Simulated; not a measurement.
## What a trial cell of CsC3 relaxes into

The calculation used an electronic-structure code, DFT PBE, scalar-relativistic, plane waves, PAW. Cutoff 420 eV, Γ-centred k mesh, Gaussian smearing, no spin polarisation in the final step.

A relaxed cell is given with its space group left out.

```
CELL_PARAMETERS angstrom
5.01969 0.00000 0.00000
0.00000 5.01969 0.00000
0.00000 0.00000 5.01969
ATOMIC_POSITIONS crystal
Cs 0.00000 0.00000 0.00000
Cs 0.50000 0.50000 0.50000
C 0.00000 0.50000 0.25000
C 0.00000 0.50000 0.75000
C 0.25000 0.00000 0.50000
C 0.75000 0.00000 0.50000
C 0.50000 0.75000 0.00000
C 0.50000 0.25000 0.00000
```

Energies over the elements count from the elements' standard structures at the same level, with no empirical corrections.

Problem. What space group does it have?

Solution. Pm-3n (No. 223). Conventional cell: a = 5.020 Å. Cs is coordinated by 12 C at 2.81 Å; around C lie 2 C at 2.51 Å, 4 Cs at 2.81 Å and 8 C at 3.07 Å.

Problem. How far does it lie from the elements in energy?

Solution. 4.46 eV/atom.

Problem. Is it a metal?

Solution. Yes, bands cross the Fermi level on the 8×8×8 mesh.

The final run used a 8×8×8 mesh on its 8-atom cell and 0.10 eV smearing. The k mesh leaves about 4 meV/atom of noise in metals. The cell came from a trial start, so CsC3 may not exist in this structure.

Cost: 3 runs of about 0.7 core-minutes in all, on Intel Xeon 6975P-C (Granite Rapids) (shared hosts).